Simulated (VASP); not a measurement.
# CdTe: convergence, G0W0 in imaginary time on PBE

CdTe, F-43m (no. 216), 2 atoms in the cell. PBE, GW; PAW potentials Te_GW, Cd_GW (PBE set). VASP 6.6.1.

Wanted: quasiparticle gap at the zone centre within 0.1 eV; correction of the gap between the band edges on the mesh within 0.1 eV.

GW scheme: G0W0 low-scaling; Iterations: 1; Orbital cutoff (eV): 300.

Correction of the gap between the band edges on the mesh: the quasiparticle gap less the starting one, each between the band edges on the mesh, wherever they lie.

POSCAR:
```
CdTe
1.0
    0.0000000000      3.2050000000      3.2050000000
    3.2050000000      0.0000000000      3.2050000000
    3.2050000000      3.2050000000      0.0000000000
Te Cd
1 1
Direct
    0.7500000000      0.7500000000      0.7500000000
    0.0000000000      0.0000000000      0.0000000000
```

The series start from Grid for exchange (PRECFOCK): Normal; Frequency points: 12; Response cutoff (eV): 130; Band count (at most all that the basis holds): filled + 1.5 x plane waves under ENCUTGW; k mesh: 2 2 2; Groups of time points: set by MAXMEM. Each series keeps the choices made before it, and each single choice may use up half of a tolerance. Times cover all steps of a run.

## Grid for exchange (PRECFOCK)

| Grid for exchange (PRECFOCK) | Quasiparticle gap at the zone centre (eV) | Correction of the gap between the band edges on the mesh (eV) | Time (s) |
|---|---|---|---|
| Normal | 1.36 | 0.61 | 125 |
| Fast | 1.36 | 0.62 | 39 |
| Low | 1.36 | 0.61 | 39 |

Chosen: Fast, the fastest of those that stay within half of the tolerance.

## Frequency points

| Frequency points | Quasiparticle gap at the zone centre (eV) | Correction of the gap between the band edges on the mesh (eV) | Time (s) |
|---|---|---|---|
| 4 | 4.47 | 3.72 | 17 |
| 6 | 1.54 | 0.79 | 26 |
| 8 | 1.32 | 0.57 | 27 |
| 12 | 1.36 | 0.62 | 39 |
| 16 | 1.36 | 0.61 | 52 |
| 20 (reference) | 1.36 | 0.61 | 68 |

Chosen: 8, the loosest value from which every tighter one stays within half of the tolerance.

## Response cutoff (eV)

| Response cutoff (eV) | Quasiparticle gap at the zone centre (eV) | Correction of the gap between the band edges on the mesh (eV) | Time (s) |
|---|---|---|---|
| 50 | 1.27 | 0.52 | 23 |
| 75 | 1.31 | 0.56 | 26 |
| 100 | 1.32 | 0.57 | 27 |
| 130 | 1.32 | 0.57 | 27 |
| 160 (reference) | 1.32 | 0.57 | 28 |

Chosen: 75.

## Band count (at most all that the basis holds)

| Band count (at most all that the basis holds) | Quasiparticle gap at the zone centre (eV) | Correction of the gap between the band edges on the mesh (eV) | Time (s) |
|---|---|---|---|
| filled + 0.15 x plane waves under ENCUTGW | 1.56 | 0.82 | 24 |
| filled + 0.3 x plane waves under ENCUTGW | 1.51 | 0.76 | 23 |
| filled + 0.6 x plane waves under ENCUTGW | 1.38 | 0.63 | 23 |
| filled + 1.0 x plane waves under ENCUTGW | 1.34 | 0.59 | 24 |
| filled + 1.5 x plane waves under ENCUTGW | 1.31 | 0.56 | 26 |
| filled + 2.0 x plane waves under ENCUTGW (reference) | 1.29 | 0.55 | 25 |

Chosen: filled + 1.0 x plane waves under ENCUTGW.

## k mesh

| k mesh | Quasiparticle gap at the zone centre (eV) | Correction of the gap between the band edges on the mesh (eV) | Time (s) |
|---|---|---|---|
| 2 2 2 | 1.34 | 0.59 | 24 |
| 3 3 3 | 1.45 | 0.62 | 174 |
| 4 4 4 (reference) | 1.51 | 0.65 | 447 |

Chosen: 4 4 4; the next looser run is off by more than half of the tolerance, so convergence isn't shown beyond this value.

## Groups of time points

| Groups of time points | Quasiparticle gap at the zone centre (eV) | Correction of the gap between the band edges on the mesh (eV) | Time (s) |
|---|---|---|---|
| set by MAXMEM | 1.51 | 0.65 | 447 |
| 2 | 1.51 | 0.65 | 318 |
| 4 | 1.51 | 0.65 | 278 |

Chosen: 4.

Also changed on the way: bands in all (NBANDS): 104.

A joint check of all choices isn't shown.

## The input

INCAR.step1:
```
ALGO     = Normal         # electronic algorithm
EDIFF    = 1E-8           # SCF threshold, eV
ENCUT    = 300            # plane-wave cutoff, eV
GGA      = PE             # functional
ISMEAR   = 0              # smearing method
LASPH    = True           # aspherical terms in the spheres
LCHARG   = False          # write CHGCAR
LREAL    = False          # projectors in reciprocal space
LWAVE    = True           # write WAVECAR
NELM     = 150            # most SCF steps
PREC     = Accurate       # precision mode
SIGMA    = 0.05           # smearing width, eV
```

INCAR.step2, as INCAR.step1 but for:
```
- ALGO = Normal
- NELM = 150
+ ALGO = Exact
+ ISTART = 1
+ LOPTICS = True
+ NBANDS = 104
+ NELM = 1
```

INCAR.step3:
```
ALGO     = G0W0R          # electronic algorithm
ENCUT    = 300            # plane-wave cutoff, eV
ENCUTGW  = 75             # cutoff of the response function
GGA      = PE             # functional
ISMEAR   = 0              # smearing method
ISTART   = 1            
LASPH    = True           # aspherical terms in the spheres
LCHARG   = False          # write CHGCAR
LFOCKSTD = True         
LREAL    = False          # projectors in reciprocal space
LWAVE    = False          # write WAVECAR
MAXMEM   = 1800         
NBANDS   = 104            # bands
NBANDSGW = 13           
NOMEGA   = 8              # frequency points
NTAUPAR  = 4            
PREC     = Accurate       # precision mode
PRECFOCK = Fast         
SIGMA    = 0.05           # smearing width, eV
```

KPOINTS:
```
Automatic mesh
0
Gamma
  4 4 4
  0 0 0
```

Commands (each step's output is kept before the next begins):
```
cat potpaw_PBE.64/Te_GW/POTCAR potpaw_PBE.64/Cd_GW/POTCAR > POTCAR
cp INCAR.step1 INCAR
mpirun -np 4 vasp_std > vasp.out
cp INCAR.step2 INCAR
mpirun -np 4 vasp_std > vasp.out
cp INCAR.step3 INCAR
mpirun -np 4 vasp_std > vasp.out
```

Limits: spin-orbit coupling is left out, which can change the gap by several tenths of an eV or more with Te.

The chosen input took VASP 6.6.1 278 s on 4 cores (Intel Xeon 6975P-C (Granite Rapids)), a shared host.

## An input that fails: NCORE = 2 in the GW step

It stopped.

Changes against the starting input:
```
(step 3)
+ NCORE = 2
```
